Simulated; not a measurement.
The elements of this relaxed trial crystal are hidden behind letters.

```
lattice vectors (Å)
   3.8417    0.0000    0.0000
  -1.9208    3.3270    0.0000
   0.0000    0.0000   13.0661
fractional positions
X 0.6667 0.3333 0.7557
Z 0.6667 0.3333 0.2509
Z 0.3333 0.6667 0.0181
Z 0.3333 0.6667 0.4832
Q 0.6667 0.3333 0.4273
Q 0.6667 0.3333 0.9615
Q 0.3333 0.6667 0.1946
Q 0.3333 0.6667 0.6589
```

These are results of an electronic-structure code, DFT PBE, scalar-relativistic, plane waves, PAW, not measurements. Settings of the last relaxation (8-atom cell): 420 eV, 12×12×4 k points, Gaussian smearing of 0.10 eV, no spin polarisation.

* Space group: P3m1 (No. 156)
* Conventional cell: a = 3.842 Å, c = 13.066 Å
* Volume per atom: 20.88 Å³
* Density: 5.43 g/cm³
* Formation energy: +0.38 eV/atom
* Gap on the 12×12×4 mesh of the 8-atom cell: 0 eV (a metal)

Energies are uncorrected and count from the elements' standard states at the same level.

Task: X is a p-block element of period 3, Z is a p-block element of period 2 and Q is a p-block element of period 5. Which elements are they?

Result: X = Al, Z = B, Q = Sb, so the formula is AlB3Sb4. Density times volume gives a mean mass of 5.43 × 20.88/1.6605 = 68.3 u per atom, and this set has 68.3 u. Al has 4 Sb at 2.55–2.69 Å; B on its first site is surrounded by 4 Sb at 2.31–2.34 Å; Sb on its first site is surrounded by 4 B at 2.31–2.33 Å; 5 more sites not described. Other sets within the hints have nearly the same mass, so mass alone doesn't settle it; this one was computed.

These runs have no spin–orbit coupling, which can matter for Sb. A structure relaxed within its symmetry needn't be a true minimum. Another cell of AlB3Sb4 relaxed alike, in P-4m2, lies 27 meV/atom lower, so this cell isn't the stable form at this level.

Wall times with 8 atoms in the input, where recorded: PBE single point, 3.6 s; PBE cell relaxation (3 runs), 34 s to 1.7 min each. They ran on one thread of Intel Xeon 6975P-C (Granite Rapids). Launch command: `dft run input.yaml --threads 1 --pin off --max-ram 2560MiB --backend cpu --events-out ev --progress --plain --runs-dir out`. Each time covers all that its run computed. The hosts were shared, and the program was a development build.
